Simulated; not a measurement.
The elements of this relaxed trial sheet are hidden behind letters. Only a and b repeat, and vacuum parts the sheet from its images along c.

```
lattice vectors (Å)
   4.4112    0.0000    0.0000
  -2.2056    3.8202    0.0000
   0.0000    0.0000   32.6493
fractional positions
X 0.0000 0.0000 0.2910
Z 0.3333 0.6667 0.2486
Z 0.6667 0.3333 0.2486
Z 0.3333 0.6667 0.3334
Z 0.6667 0.3333 0.3334
```

Computed with DFT PBE, scalar-relativistic, plane waves, PAW. The final run on the 5-atom cell used 420 eV, a Γ-centred 12×12×1 mesh, 0.10 eV smearing and no spin polarisation.

| Item | Value |
| --- | --- |
| Layer group | p6/mmm (No. 80) |
| In-plane cell | a = 4.411 Å, b = 4.411 Å, γ = 120.0° |
| Area per atom | 3.37 Å² |
| Thickness between the outermost nuclei | 2.77 Å |
| Energy over the elements | +0.30 eV/atom |
| Gap on the 12×12×1 mesh of the 5-atom cell | 0 eV (a metal) |

Energies are uncorrected and count from the elements' standard states at the same level.

Question: X is a d-block element of period 4 and Z is a p-block element of period 3. Which elements are they?

Answer: X = Ti, Z = Al, so the formula is TiAl4. Ti at height 1.38 Å has 12 Al at 2.90 Å; Al at height 0.00 Å has 4 Al at 2.55–2.77 Å and 3 Ti at 2.90 Å. Other elements may fit the hints; this set was computed.

Symmetry constrained the relaxation, so the result can be a saddle point.

Wall times with 5 atoms in the input, where recorded: PBE single point (2 runs), 12 to 65 s each; PBE cell relaxation (2 runs), 2 to 2.4 min each. They ran on one thread of Arm Neoverse N1. Launch command: `dft run input.yaml --threads 1 --pin off --max-ram 2048MiB --backend cpu --events-out ev --progress --plain --runs-dir out`. Each time covers all that its run computed. The hosts were shared, and the program was a development build.
